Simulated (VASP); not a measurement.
# SnSe: the band gap up a ladder of functionals, part 4 of 7

Which functional reproduces the measured band gap of SnSe, and what does it cost? LASPH is on for some levels and off for others; the table marks which. The start is a cell from a database of measured crystal structures.

VASP 6.6.1, plane waves and PAW; the level of theory is named at each step.

Still holding for the runs below: Spin-orbit coupling is off here; it can split and shift levels that hold much weight on Sn by tenths of an eV or more.

So far, least gap on mesh and path (eV): step 2 (bands, level LDA, k 2×4×3) 0.478; step 3 (bands, level PBEsol, k 2×4×3) 0.487; step 4 (bands, level PBE, k 2×4×3) 0.548; step 5 (bands, level r2SCAN, k 2×4×3) 0.840; step 6 (bands, level TB-mBJ, k 2×4×3) 0.938.

The database entry behind the starting cell differs from later determinations by our own check (a about 1 % short), so it need not match the best structure at ambient conditions.

### 7. Bands with LAK, k 2×4×3

This step: LAK; plane waves and PAW (Sn_d, Se) (VASP 6.6.1).

LAK is a meta-GGA built to open gaps without exact exchange.

Input file INCAR:

```
SYSTEM = SnSe
PREC = Accurate
ENCUT = 400
EDIFF = 1E-06
NELM = 100
ISMEAR = 0
SIGMA = 0.02
LREAL = .FALSE.
ALGO = Normal
METAGGA = LAK
LASPH = .TRUE.
NBANDS = 61
LORBIT = 11
LWAVE = .FALSE.
LCHARG = .FALSE.
KPAR = 2
NCORE = 4
```

Input file POSCAR:

```
SnSe
1.0
   11.3700000000      0.0000000000      0.0000000000
    0.0000000000      4.1860000000      0.0000000000
    0.0000000000      0.0000000000      4.4390000000
Sn Se
4 4
Direct
    0.1187000000      0.2500000000      0.0988000000
    0.3813000000      0.7500000000      0.5988000000
    0.6187000000      0.2500000000      0.4012000000
    0.8813000000      0.7500000000      0.9012000000
    0.8555000000      0.2500000000      0.4828000000
    0.6445000000      0.7500000000      0.9828000000
    0.3555000000      0.2500000000      0.0172000000
    0.1445000000      0.7500000000      0.5172000000
```

Input file KPOINTS:

```
Automatic mesh
0
Gamma
2 4 3
0 0 0
```

Input file KPOINTS_OPT:

```
Line mode
12
Line-mode
Reciprocal
  0.00000000   0.00000000   0.00000000 GAMMA
  0.00000000   0.50000000   0.00000000 X

  0.00000000   0.50000000   0.00000000 X
  0.00000000   0.50000000   0.50000000 S

  0.00000000   0.50000000   0.50000000 S
  0.00000000   0.00000000   0.50000000 Y

  0.00000000   0.00000000   0.50000000 Y
  0.00000000   0.00000000   0.00000000 GAMMA

  0.00000000   0.00000000   0.00000000 GAMMA
  0.50000000   0.00000000   0.00000000 Z

  0.50000000   0.00000000   0.00000000 Z
  0.50000000   0.50000000   0.00000000 U

  0.50000000   0.50000000   0.00000000 U
  0.50000000   0.50000000   0.50000000 R

  0.50000000   0.50000000   0.50000000 R
  0.50000000   0.00000000   0.50000000 T

  0.50000000   0.00000000   0.50000000 T
  0.50000000   0.00000000   0.00000000 Z

  0.00000000   0.00000000   0.50000000 Y
  0.50000000   0.00000000   0.50000000 T

  0.50000000   0.50000000   0.00000000 U
  0.00000000   0.50000000   0.00000000 X

  0.00000000   0.50000000   0.50000000 S
  0.50000000   0.50000000   0.50000000 R
```

Potentials, in the order of the species: Sn_d and Se (PBE family, release 64).

Command:

```console
$ mpirun -np 8 vasp_std
```

Numbers of over 12 decimals in the logs are rounded to 6 here.

The log of the run:

```text
[... set-up lines as in an earlier step ...]
 entering main loop
       N       E                     dE             d eps       ncg     rms          rms(c)
DAV:   1     0.972063119303E+03    0.97206E+03   -0.30334E+04  1599   0.144E+03
DAV:   2     0.282899987151E+03   -0.68916E+03   -0.64972E+03  1464   0.454E+02
DAV:   3     0.153082092930E+03   -0.12982E+03   -0.12381E+03  1650   0.164E+02
DAV:   4     0.144739089820E+03   -0.83430E+01   -0.82358E+01  1744   0.437E+01
[...]
DAV:  18     0.169853426136E+03   -0.25059E-05   -0.59133E-08   867   0.140E-03    0.410E-04
DAV:  19     0.169853425127E+03   -0.10089E-05   -0.32230E-08   867   0.108E-03    0.192E-04
DAV:  20     0.169853425642E+03    0.51461E-06   -0.98000E-09   867   0.698E-04
   1 F= 0.16985343E+03 E0= 0.16985343E+03  d E =-.262348E-11
 Start KPOINTS_OPT (optional k-point list driver)
k-point batch [1-12\144]
       N       E                     dE             ncg
DAV:   1     0.252393968246E+04   -0.74068E+04     1638
DAV:   2    -0.603900139274E+04   -0.85629E+04     1464
DAV:   3    -0.768635470868E+04   -0.16474E+04     1631
DAV:   4    -0.779195246123E+04   -0.10560E+03     1736
DAV:   5    -0.779475124154E+04   -0.27988E+01     1739
DAV:   6    -0.779486240107E+04   -0.11116E+00     2052
DAV:   7    -0.779486435340E+04   -0.19523E-02     2030
DAV:   8    -0.779486438804E+04   -0.34644E-04     2085
DAV:   9    -0.779486438889E+04   -0.84640E-06     1129
[...]
k-point batch [133-144\144]
       N       E                     dE             ncg
DAV:   1     0.237417298725E+04   -0.25087E+05     1619
DAV:   2    -0.639816751434E+04   -0.87723E+04     1480
DAV:   3    -0.800086395485E+04   -0.16027E+04     1774
DAV:   4    -0.809126462295E+04   -0.90401E+02     1752
DAV:   5    -0.809362349606E+04   -0.23589E+01     1704
DAV:   6    -0.809372933214E+04   -0.10584E+00     2067
DAV:   7    -0.809373052922E+04   -0.11971E-02     1976
DAV:   8    -0.809373056156E+04   -0.32347E-04     2130
DAV:   9    -0.809373056205E+04   -0.48957E-06     1064
```

Elapsed: 2.5 min, on 8 MPI ranks of Intel Xeon 6975P-C (Granite Rapids), shared host; peak memory 1.6 GiB; 20 min of CPU time.

Parts of OUTCAR (step 7):

```text
  Total        9.5230926      5.6123483      6.4698186      0.0000000     -0.0000000      0.0000000
  in kB       72.2177174     42.5608570     49.0634239      0.0000000     -0.0000000      0.0000000
  external PRESSURE =      54.6139994 kB  Pullay stress =       0.0000000 kB

 POSITION                                       TOTAL-FORCE (eV/Angst)
 -----------------------------------------------------------------------------------
      1.34962      1.04650      0.43857         0.009327      0.000000      0.208099
      4.33538      3.13950      2.65807        -0.009327     -0.000000      0.208099
      7.03462      1.04650      1.78093         0.009327      0.000000     -0.208099
     10.02038      3.13950      4.00043        -0.009327     -0.000000     -0.208099
      9.72703      1.04650      2.14315         0.086974     -0.000000      0.235086
      7.32797      3.13950      4.36265        -0.086974      0.000000      0.235086
      4.04203      1.04650      0.07635         0.086974     -0.000000     -0.235086
      1.64297      3.13950      2.29585        -0.086974      0.000000     -0.235086
 -----------------------------------------------------------------------------------
    total drift:                                0.000000      0.000000     -0.000000

  FREE ENERGIE OF THE ION-ELECTRON SYSTEM (eV)
  ---------------------------------------------------
  free  energy   TOTEN  =       169.8534256419 eV

  energy  without entropy=      169.8534256419  energy(sigma->0) =      169.85342564

[... 2 parts as in an earlier step ...]

[... 1 further part left out ...]
[key lines of the parts left out:]
E-fermi :   5.8634
```

At this level the cell is under a pressure of 5.5 GPa, so at these settings it is away from equilibrium.

The electronic bands at the labelled points (eV, zero at the valence-band top; v1 is the highest filled band, c1 the lowest empty one):

```
          point     v4     v3     v2     v1    c1    c2    c3    c4
              Γ  -1.86  -1.16  -0.82  -0.60  1.15  3.41  3.54  3.55
0.45 of the way  -1.68  -0.85  -0.80  -0.33  1.57  1.63  2.88  3.02
              X  -0.99  -0.99  -0.85  -0.85  1.48  1.48  1.97  1.97
0.55 of the way  -2.28  -2.28  -1.08  -1.08  1.97  1.97  3.49  3.50
              S  -2.43  -2.43  -1.58  -1.58  3.21  3.21  3.49  3.49
0.55 of the way  -1.43  -1.43  -0.89  -0.89  1.90  1.90  3.08  3.08
              Y  -0.73  -0.73  -0.17  -0.17  1.65  1.65  1.84  1.84
0.55 of the way  -1.29  -1.23  -0.62  -0.35  1.47  2.03  2.52  2.74
              Γ  -1.86  -1.16  -0.82  -0.60  1.15  3.41  3.54  3.55
0.55 of the way  -1.95  -1.83  -0.76  -0.61  2.04  3.21  3.31  3.64
              Z  -2.15  -2.15  -0.67  -0.67  3.09  3.09  3.23  3.23
0.55 of the way  -1.64  -1.64  -0.50  -0.50  1.85  1.85  2.74  2.74
              U  -1.04  -1.04  -1.04  -1.04  1.93  1.93  1.93  1.93
0.45 of the way  -1.53  -1.53  -1.53  -1.53  2.72  2.72  2.72  2.72
              R  -1.67  -1.67  -1.67  -1.67  3.01  3.01  3.01  3.01
0.45 of the way  -1.88  -1.88  -1.32  -1.32  2.85  2.85  3.69  3.69
              T  -0.58  -0.58  -0.16  -0.16  1.60  1.60  1.90  1.90
0.55 of the way  -1.28  -1.28  -0.74  -0.74  2.51  2.51  2.89  2.89
              Z  -2.15  -2.15  -0.67  -0.67  3.09  3.09  3.23  3.23
      jump to Y  -0.73  -0.73  -0.17  -0.17  1.65  1.65  1.84  1.84
0.55 of the way  -0.63  -0.63  -0.15  -0.15  1.58  1.58  1.87  1.87
              T  -0.58  -0.58  -0.16  -0.16  1.60  1.60  1.90  1.90
      jump to U  -1.04  -1.04  -1.04  -1.04  1.93  1.93  1.93  1.93
0.45 of the way  -1.06  -1.06  -0.93  -0.93  1.65  1.65  2.05  2.05
              X  -0.99  -0.99  -0.85  -0.85  1.48  1.48  1.97  1.97
      jump to S  -2.43  -2.43  -1.58  -1.58  3.21  3.21  3.49  3.49
```

Of the projections kept (Sn, Se), the largest for each band there, as a share of the weight inside these atoms' spheres; weight between the spheres isn't counted:

```
point       v4       v3       v2       v1       c1       c2       c3       c4
    Γ  Se 0.83  Se 0.52  Se 0.71  Se 0.67  Sn 0.86  Sn 0.73  Sn 0.62  Sn 0.64
    X  Sn 0.55  Sn 0.55  Sn 0.51  Sn 0.51  Sn 0.71  Sn 0.71  Sn 0.64  Sn 0.64
    S  Se 0.54  Se 0.54  Se 0.65  Se 0.65  Sn 0.64  Sn 0.64  Sn 0.51  Sn 0.51
    Y  Se 0.56  Se 0.56  Sn 0.57  Sn 0.57  Sn 0.75  Sn 0.75  Sn 0.83  Sn 0.83
    Γ  Se 0.83  Se 0.52  Se 0.71  Se 0.67  Sn 0.86  Sn 0.73  Sn 0.62  Sn 0.64
    Z  Se 0.80  Se 0.80  Se 0.71  Se 0.71  Sn 0.64  Sn 0.64  Sn 0.72  Sn 0.72
```

The gap is 1.09 eV, indirect. Against LDA that is +0.62 eV; this run took 3.1 times the core time.

### 8. Starting orbitals for the hybrid

This step: PBE; plane waves and PAW (Sn_d, Se) (VASP 6.6.1).

A hybrid converges badly from random orbitals, so a cheap semilocal run writes a WAVECAR on the same mesh first.

Input file INCAR:

```
SYSTEM = SnSe
PREC = Accurate
ENCUT = 400
EDIFF = 1E-05
NELM = 100
ISMEAR = 0
SIGMA = 0.02
LREAL = .FALSE.
ALGO = Normal
GGA = PE
NBANDS = 49
LORBIT = 11
LWAVE = .TRUE.
LCHARG = .FALSE.
KPAR = 2
NCORE = 4
```

POSCAR is that of step 7.

KPOINTS is that of step 7.

Command:

```console
$ mpirun -np 8 vasp_std
```

The log of the run:

```text
[... set-up lines as in an earlier step ...]
 entering main loop
       N       E                     dE             d eps       ncg     rms          rms(c)
DAV:   1     0.795793757266E+03    0.79579E+03   -0.32145E+04  1248   0.181E+03
DAV:   2     0.982346784401E+02   -0.69756E+03   -0.67711E+03  1184   0.530E+02
DAV:   3    -0.257987585354E+02   -0.12403E+03   -0.11836E+03  1420   0.188E+02
DAV:   4    -0.332824860801E+02   -0.74837E+01   -0.73804E+01  1391   0.484E+01
DAV:   5    -0.335179084015E+02   -0.23542E+00   -0.23499E+00  1406   0.905E+00    0.661E+00
DAV:   6    -0.327914306948E+02    0.72648E+00   -0.13233E+00  1635   0.572E+00    0.414E+00
DAV:   7    -0.327820376431E+02    0.93931E-02   -0.59348E-01  1477   0.272E+00    0.152E+00
DAV:   8    -0.327784704556E+02    0.35672E-02   -0.61583E-02  1540   0.159E+00    0.342E-01
DAV:   9    -0.327788139383E+02   -0.34348E-03   -0.75086E-03  1414   0.573E-01    0.105E-01
DAV:  10    -0.327789191735E+02   -0.10524E-03   -0.76674E-04  1466   0.135E-01    0.596E-02
DAV:  11    -0.327789778207E+02   -0.58647E-04   -0.25418E-04  1524   0.946E-02    0.210E-02
DAV:  12    -0.327789637018E+02    0.14119E-04   -0.40944E-05  1178   0.354E-02    0.793E-03
DAV:  13    -0.327789641025E+02   -0.40072E-06   -0.76619E-06   746   0.125E-02
   1 F= -.32778964E+02 E0= -.32778964E+02  d E =-.112754E-11
 writing wavefunctions
```

Wall time 5.4 s (8 MPI ranks); peak memory 1.3 GiB.

From OUTCAR (step 8):

```text
   k-points           NKPTS =     12   k-points in BZ     NKDIM =     12   number of bands    NBANDS=     49

   NELECT =      80.0000    total number of electrons

 E-fermi :   5.6629

 k-point     1 :       0.0000    0.0000    0.0000
  band No.  band energies     occupation
    ...
     36       3.7840      2.00000
     37       4.0011      2.00000
     38       4.4583      2.00000
     39       4.8705      2.00000
     40       5.0391      2.00000
     41       6.3111      0.00000
     42       8.4142      0.00000
     43       8.5614      0.00000
     44       8.5946      0.00000
     45       8.8234      0.00000
    ...

  Total        6.2955140      2.1116326      2.0146921      0.0000000      0.0000000      0.0000000
  in kB       47.7415974     16.0134203     15.2782787      0.0000000      0.0000000      0.0000000
  external PRESSURE =      26.3444321 kB  Pullay stress =       0.0000000 kB

 POSITION                                       TOTAL-FORCE (eV/Angst)
 -----------------------------------------------------------------------------------
      1.34962      1.04650      0.43857        -0.219714      0.000000     -0.003930
      4.33538      3.13950      2.65807         0.219714     -0.000000     -0.003930
      7.03462      1.04650      1.78093        -0.219714      0.000000      0.003930
     10.02038      3.13950      4.00043         0.219714      0.000000      0.003930
      9.72703      1.04650      2.14315         0.332269     -0.000000      0.015999
      7.32797      3.13950      4.36265        -0.332269     -0.000000      0.015999
      4.04203      1.04650      0.07635         0.332269      0.000000     -0.015999
      1.64297      3.13950      2.29585        -0.332269     -0.000000     -0.015999
 -----------------------------------------------------------------------------------
    total drift:                                0.000000      0.000000     -0.000000

  FREE ENERGIE OF THE ION-ELECTRON SYSTEM (eV)
  ---------------------------------------------------
  free  energy   TOTEN  =       -32.7789641025 eV

  energy  without entropy=      -32.7789641025  energy(sigma->0) =      -32.77896410

[... 8 parts as in an earlier step ...]

[... 8 further parts left out ...]
```

The gap is read on the k-mesh alone, so it is an upper bound where the band edges lie off the mesh, and a coarse mesh can show a gap where there is none.

A gap read on the k-mesh alone can miss the band edges.

This step gave:

| Property | Result |
| --- | --- |
| SCF cycles | 13 |
| bands | 49 |
| free energy (TOTEN) | -32.78 eV |
| Fermi energy | 5.663 eV |
| pressure | 2.634 GPa |
| conduction bottom at k | 0, 0, 0 |
| least direct gap at k | 0, 0, 0.3333 |
| gap on the k-mesh | 0.7389 eV |
| least direct gap on the k-mesh | 0.8860 eV |

Force by atom:

```
atom  x (eV/Å)  y (eV/Å)  z (eV/Å)   size
 Sn1    -0.220     0.000    -0.004  0.220
 Sn2     0.220     0.000    -0.004  0.220
 Sn3    -0.220     0.000     0.004  0.220
 Sn4     0.220     0.000     0.004  0.220
 Se5     0.332     0.000     0.016  0.333
 Se6    -0.332     0.000     0.016  0.333
 Se7     0.332     0.000    -0.016  0.333
 Se8    -0.332     0.000    -0.016  0.333
```

### 9. Bands with HSE06, k 2×4×3

This step: HSE06; plane waves and PAW (Sn_d, Se) (VASP 6.6.1).

HSE06 mixes in a quarter of exact exchange at short range, at far higher cost; in semiconductors this cures much of the gap error, while metals seldom gain.

Input file INCAR:

```
SYSTEM = SnSe
PREC = Accurate
ENCUT = 400
EDIFF = 1E-06
NELM = 100
ISMEAR = 0
SIGMA = 0.02
LREAL = .FALSE.
ALGO = Normal
LHFCALC = .TRUE.
AEXX = 0.25
GGA = PE
HFSCREEN = 0.2
LASPH = .TRUE.
NBANDS = 49
PRECFOCK = Fast
LORBIT = 11
LWAVE = .FALSE.
LCHARG = .FALSE.
KPAR = 2
```

POSCAR is that of step 8.

KPOINTS is that of step 8.

Changes to KPOINTS_OPT since step 7:

```diff
@@ -1,3 +1,3 @@
 Line mode
-12
+6
 Line-mode
```

The WAVECAR or CHGCAR of an earlier step is read.

Command:

```console
$ mpirun -np 8 vasp_std
```

The log of the run:

```text
[banner, memory and clock lines left out]
running    8 mpi-ranks, on    1 nodes
[...]
|                                                                             |
|           W    W    AA    RRRRR   N    N  II  N    N   GGGG   !!!           |
|           W    W   A  A   R    R  NN   N  II  NN   N  G    G  !!!           |
|           W    W  A    A  R    R  N N  N  II  N N  N  G       !!!           |
|           W WW W  AAAAAA  RRRRR   N  N N  II  N  N N  G  GGG   !            |
|           WW  WW  A    A  R   R   N   NN  II  N   NN  G    G                |
|           W    W  A    A  R    R  N    N  II  N    N   GGGG   !!!           |
|                                                                             |
|     For optimal performance we recommend to set                             |
|       NCORE = 2 up to number-of-cores-per-socket                            |
|     NCORE specifies how many cores store one orbital (NPAR=cpu/NCORE).      |
|     This setting can greatly improve the performance of VASP for DFT.       |
[...]
DAV:   9    -0.394242420979E+02    0.20418E-05   -0.31852E-06  1164   0.860E-03    0.367E-02
DAV:  10    -0.394242423738E+02   -0.27593E-06   -0.10757E-06   772   0.605E-03
   1 F= -.39424242E+02 E0= -.39424242E+02  d E =-.276384E-16
 Start KPOINTS_OPT (optional k-point list driver)
k-point batch [1-12\72]
       N       E                     dE             ncg
DAV:   1     0.216162367949E+04   -0.14949E+05     1352
DAV:   2    -0.724883144760E+04   -0.94105E+04     1264
DAV:   3    -0.894580766469E+04   -0.16970E+04     1416
DAV:   4    -0.909742652762E+04   -0.15162E+03     1392
[...]
DAV:   8    -0.910368309642E+04   -0.18947E-03     1668
DAV:   9    -0.910368310124E+04   -0.48236E-05     1044
DAV:  10    -0.910368310156E+04   -0.31485E-06      876
[...]
k-point batch [61-72\72]
       N       E                     dE             ncg
DAV:   1     0.208133626149E+04   -0.21854E+05     1324
DAV:   2    -0.733542871404E+04   -0.94168E+04     1264
DAV:   3    -0.902950126595E+04   -0.16941E+04     1436
DAV:   4    -0.917518692708E+04   -0.14569E+03     1416
[...]
DAV:   8    -0.918073173047E+04   -0.23931E-03     1644
DAV:   9    -0.918073174010E+04   -0.96343E-05     1056
DAV:  10    -0.918073174046E+04   -0.35662E-06      844
```

Elapsed: 25 min, on 8 MPI ranks; peak memory 3.1 GiB.

From OUTCAR (step 9):

```text
 POSITION                                       TOTAL-FORCE (eV/Angst)
 -----------------------------------------------------------------------------------
      1.34962      1.04650      0.43857        -0.017994      0.000000      0.129938
      4.33538      3.13950      2.65807         0.017994     -0.000000      0.129938
      7.03462      1.04650      1.78093        -0.017994      0.000000     -0.129938
     10.02038      3.13950      4.00043         0.017994     -0.000000     -0.129938
      9.72703      1.04650      2.14315         0.140898     -0.000000      0.149806
      7.32797      3.13950      4.36265        -0.140898      0.000000      0.149806
      4.04203      1.04650      0.07635         0.140898     -0.000000     -0.149806
      1.64297      3.13950      2.29585        -0.140898     -0.000000     -0.149806
 -----------------------------------------------------------------------------------
    total drift:                                0.000154      0.000008     -0.000067

  FREE ENERGIE OF THE ION-ELECTRON SYSTEM (eV)
  ---------------------------------------------------
  free  energy   TOTEN  =       -39.4242423738 eV

  energy  without entropy=      -39.4242423738  energy(sigma->0) =      -39.42424237

[... 1 part as in an earlier step ...]

[... 2 further parts left out ...]
[key lines of the parts left out:]
E-fermi :   5.3697
```

The k-mesh is coarse for exact exchange; levels may shift by about 0.1 eV on a finer one.

Electronic bands along the path, in eV, zero at the valence-band top; v1 is the highest filled band, c1 the lowest empty one:

```
          point     v4     v3     v2     v1    c1    c2    c3    c4
              Γ  -1.84  -1.24  -0.85  -0.63  1.20  3.49  3.56  3.57
0.40 of the way  -1.78  -0.84  -0.82  -0.49  1.54  1.94  3.23  3.44
              X  -1.07  -1.07  -0.88  -0.88  1.46  1.46  1.96  1.96
0.40 of the way  -1.99  -1.99  -0.82  -0.82  1.50  1.50  2.96  2.96
              S  -2.60  -2.60  -1.68  -1.68  3.37  3.37  3.69  3.69
0.40 of the way  -2.04  -2.04  -1.23  -1.23  2.28  2.28  4.07  4.07
              Y  -0.83  -0.83  -0.21  -0.21  1.66  1.66  2.04  2.04
0.40 of the way  -1.42  -0.75  -0.70  -0.05  1.50  1.84  2.22  2.31
              Γ  -1.84  -1.24  -0.85  -0.63  1.20  3.49  3.56  3.57
0.60 of the way  -2.07  -1.96  -0.77  -0.64  2.31  3.18  3.27  3.81
              Z  -2.16  -2.16  -0.69  -0.69  3.12  3.12  3.37  3.37
0.40 of the way  -1.85  -1.85  -0.57  -0.57  2.51  2.51  3.29  3.29
              U  -1.11  -1.11  -1.11  -1.11  1.96  1.96  1.96  1.96
0.40 of the way  -1.52  -1.52  -1.52  -1.52  2.60  2.60  2.60  2.60
              R  -1.74  -1.74  -1.74  -1.74  3.08  3.08  3.08  3.08
0.40 of the way  -2.00  -2.00  -1.48  -1.48  2.97  2.97  3.88  3.88
              T  -0.60  -0.60  -0.21  -0.21  1.63  1.63  2.11  2.11
0.40 of the way  -1.22  -1.22  -0.53  -0.53  2.17  2.17  2.68  2.68
              Z  -2.16  -2.16  -0.69  -0.69  3.12  3.12  3.37  3.37
      jump to Y  -0.83  -0.83  -0.21  -0.21  1.66  1.66  2.04  2.04
0.60 of the way  -0.66  -0.66  -0.20  -0.20  1.59  1.59  2.09  2.09
              T  -0.60  -0.60  -0.21  -0.21  1.63  1.63  2.11  2.11
      jump to U  -1.11  -1.11  -1.11  -1.11  1.96  1.96  1.96  1.96
0.40 of the way  -1.16  -1.16  -0.99  -0.99  1.69  1.69  2.09  2.09
              X  -1.07  -1.07  -0.88  -0.88  1.46  1.46  1.96  1.96
      jump to S  -2.60  -2.60  -1.68  -1.68  3.37  3.37  3.69  3.69
```

Of the projections kept (Sn, Se), the largest for each band there, as a share of the weight inside these atoms' spheres; weight between the spheres isn't counted:

```
point       v4       v3       v2       v1       c1       c2       c3       c4
    Γ  Se 0.84  Se 0.53  Se 0.72  Se 0.68  Sn 0.86  Sn 0.71  Sn 0.62  Sn 0.60
    X  Sn 0.52  Sn 0.52  Sn 0.51  Sn 0.51  Sn 0.70  Sn 0.70  Sn 0.62  Sn 0.62
    S  Se 0.54  Se 0.54  Se 0.65  Se 0.65  Sn 0.64  Sn 0.64  Sn 0.50  Sn 0.50
    Y  Se 0.53  Se 0.53  Sn 0.57  Sn 0.57  Sn 0.73  Sn 0.73  Sn 0.84  Sn 0.84
    Γ  Se 0.84  Se 0.53  Se 0.72  Se 0.68  Sn 0.86  Sn 0.71  Sn 0.62  Sn 0.60
    Z  Se 0.81  Se 0.81  Se 0.71  Se 0.71  Sn 0.63  Sn 0.63  Sn 0.69  Sn 0.69
```

The gap is 1.04 eV, indirect. Against LDA that is +0.56 eV; this run took 32 times the core time, on fewer points of the path.

[end of part 4 of 7]

[Lines on the potential files, build, host, timing and source positions are cut from VASP's logs without a mark.]

[Logs are printed without paths, hosts, clocks, repeated set-up lines and the standing remarks that a program may print on its own settings, such as how far it seeks lower states.]

[Hosts, paths, dates, database ids (printed as entryN), source tags and the programs' standing remarks are cut or masked in the printed files.]

[A measured line is paired with the nearest computed mode of its activity, which favours agreement.]

[In band tables of VASP the shares of atoms and orbitals are scaled to a sum of 1 inside the atoms' spheres.]
